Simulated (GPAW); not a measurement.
Runs of GPAW 26.7.0 on TiSe. It takes space group Pm-3m (No. 221, cubic). Conventional cell: a = 3.204 Å, b = 3.204 Å, c = 3.204 Å, α = 90.00°, β = 90.00°, γ = 90.00°. Ti (site symmetry m-3m) has 8 Se at 2.77 Å as nearest neighbours. Around Se (site symmetry m-3m) lie 8 Ti at 2.77 Å. The cell was built by a generator and needn't be a form met in nature.

```tsv
task	level	cell	optimizer	fmax	max steps	convergence	gap on the mesh (eV)	pressure (GPa)	relaxed volume (Å³/atom)
relaxation of cell and atoms	PBE+D3M(BJ)	relaxed	BFGS	0.02 eV/Å	60	density=1e-05 forces=0.0001	none	0.0	(b)
relaxation of cell and atoms	PBE	relaxed	BFGS	0.02 eV/Å	60	density=1e-05 forces=0.0001	none	-0.2	16.43
relaxation of cell and atoms	PBE+D3(BJ)+ATM	relaxed	BFGS	0.02 eV/Å	60	density=1e-05 forces=0.0001	none	0.0	15.74
single point	PBE	as given	-	-	-	-	none	-0.2	-
relaxation of cell and atoms	PBE+D3	relaxed	BFGS	0.02 eV/Å	60	density=1e-05 forces=0.0001	none	0.2	15.79
relaxation of cell and atoms	PBE+D3(BJ)	relaxed	BFGS	0.02 eV/Å	60	density=1e-05 forces=0.0001	none	0.0	15.62
relaxation of cell and atoms	PBE+D3(op)	relaxed	BFGS	0.02 eV/Å	60	density=1e-05 forces=0.0001	none	0.1	(a)
```

Alike in all rows: potentials or basis GPAW PAW data sets (gpaw-data 1.2.1), pw; no spin polarisation; k mesh 8 × 8 × 8; cutoff (eV) 600; smearing fermi-dirac 0.05 eV.

Task: Fill in the values left out.

Result: (a) 15.98; (b) 14.35.

Caveats: the real-space grid changes only in steps as the cell moves (some runs); pairwise dispersion overbinds metals, which lowers pressure and volume (some runs).

A k mesh can miss the band edges, and the runs leave out spin-orbit coupling on Se.

A gap of «none» marks a metal or a gap under the smearing width.

Not every run made on this cell is shown here.

Run times: 7 timed runs behind this (inputs of 2 atoms) needed 9.9 to 47 s of wall time each (median 28 s), on one thread of Arm Neoverse V2. Among them: PBE single point, 9.9 s; PBE cell relaxation, 17 s; PBE+D3 cell relaxation, 28 s; PBE+D3(BJ) cell relaxation, 36 s. The times give a sense of scale, and aren't a controlled comparison. The hosts were shared with other jobs, which can slow a run.
